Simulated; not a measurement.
A run on SnS in the rocksalt structure left the output below. The start is a rough guess from atomic radii.

Structure:
```cif
data_structure
_symmetry_space_group_name_H-M 'P 1'
_symmetry_Int_Tables_number 1
_cell_length_a 3.6078
_cell_length_b 3.6078
_cell_length_c 3.6078
_cell_angle_alpha 60.000
_cell_angle_beta 60.000
_cell_angle_gamma 60.000
_cell_volume 33.21
loop_
_atom_site_label
_atom_site_type_symbol
_atom_site_fract_x
_atom_site_fract_y
_atom_site_fract_z
_atom_site_occupancy
Sn1 Sn 0.00000 0.00000 0.00000 1
S1 S 0.50000 0.50000 0.50000 1
```

What the program printed (shortened):
```
Functional definition: PBE
Crystal: 2 atoms, lattice volume = 33.205 Å³
Basis set: ecut = 420 eV, 645 PW (Γ)
Bands: 14, of which v1, the nominal top of the filled ones, is band 10 counted from 1 (9 counted from 0)
Symmetry: 48 space group operations
Space group: Fm-3m (ITA 225)
k-points: 29 of 512
preconditioner: auto → none  [insulator: Δε(μ)=0.140 eV  σ=0.020 eV  ℏωp=28.8 eV]
SCF 1 converged in 6 iterations: F = -6925.247704 eV  dr2 = 4.19e-10
relax step 1: F+E_penalty+E_count = -6925.24770367 eV  P = +49.918 GPa  Ω = 33.205 Å³
SCF 2 converged in 6 iterations: F = -6926.391523 eV  dr2 = 4.07e-10
relax step 2: F+E_penalty+E_count = -6926.39152255 eV  P = +24.479 GPa  Ω = 38.302 Å³
SCF 3 converged in 6 iterations: F = -6926.945188 eV  dr2 = 4.75e-9
relax step 3: F+E_penalty+E_count = -6926.94518847 eV  P = +8.937 GPa  Ω = 43.896 Å³
SCF 4 converged in 6 iterations: F = -6927.076976 eV  dr2 = 6.58e-11
relax step 4: F+E_penalty+E_count = -6927.07697640 eV  P = +2.128 GPa  Ω = 47.909 Å³
SCF 5 converged in 6 iterations: F = -6927.086800 eV  dr2 = 2.38e-11
relax step 5: F+E_penalty+E_count = -6927.08679951 eV  P = -0.144 GPa  Ω = 49.642 Å³
SCF 6 converged in 6 iterations: F = -6927.086892 eV  dr2 = 1.03e-12
relax step 6: F+E_penalty+E_count = -6927.08689236 eV  P = -0.005 GPa  Ω = 49.529 Å³
SCF 7 converged in 6 iterations: F = -6927.101688 eV  dr2 = 6.14e-13
relax step 7: F+E_penalty+E_count = -6927.10168817 eV  P = +0.423 GPa  Ω = 49.529 Å³  (SCF on a basis re-selected at this cell)
SCF 8 converged in 6 iterations: F = -6927.102134 eV  dr2 = 3.93e-12
relax step 8: F+E_penalty+E_count = -6927.10213358 eV  P = +0.042 GPa  Ω = 49.873 Å³
SCF 9 converged in 8 iterations: F = -6927.102183 eV  dr2 = 2.15e-19
relax step 9: F+E_penalty+E_count = -6927.10218289 eV  P = +0.041 GPa  Ω = 49.873 Å³  (SCF on a basis re-selected at this cell)
Free energy (F): -6927.102183 eV
Fermi energy:    8.651556 eV
--- Per-component energies (eV) ---
  E_band       = -106.276885
  E_kinetic    = 290.508623
  E_local      = -1073.260002
  E_nonlocal   = -4.423346
  E_hartree    = 608.998344
  E_xc         = -480.305114
  E_vxc        = -183.776963
  E_paw        = -4732.362957
  E_vpaw       = -353.321886
  E_ewald      = -1536.257733
--- Stress (GPa, compression-positive) ---
        0.041329       0.000000       0.000000
        0.000000       0.041329       0.000000
        0.000000       0.000000       0.041329
  P = ⅓ Tr σ = 0.0413 GPa (0.413 kbar)
--- Relaxed structure (7 steps of the walk, 7 accepted, 2 SCFs on fresh bases) ---
  F+E_penalty+E_count = -6927.10218289 eV
  cell:  # Å, volume = 49.8729 Å³
    - [0.000000, 2.921539, 2.921539]
    - [2.921539, 0.000000, 2.921539]
    - [2.921539, 2.921539, 0.000000]
  atoms:
    - { symbol: Sn, position: [0.000000, 0.000000, 0.000000] }
    - { symbol: S, position: [0.500000, 0.500000, 0.500000] }
```

Question: What input produced it? Give the YAML.

Answer:
```yaml
crystal:
  # lattice and atoms as above
kpoints:
  mp_grid: { grid: [8, 8, 8] }
hamiltonian:
  xc: pbe
scf:
  occupations: { method: fermi_dirac, width: 0.02 }
relax:
  f_tol: 0.005
  cell: {}
```
The relax steps with a changing cell volume need the relax block with cell. Keys that aren't typed take their defaults; thresholds and the kind of smearing can't be read off these lines.

Command: `dft run input.yaml --threads 2 --pin off --max-ram 2211MiB --backend cpu --events-out ev --progress --plain --runs-dir out`. It took 4.2 s on 2 threads of Arm Neoverse V2, with other jobs on the host; peak host memory 0.29 GiB.

These are computed values for a spin-unpolarised cell that may be hypothetical; none is a measurement.
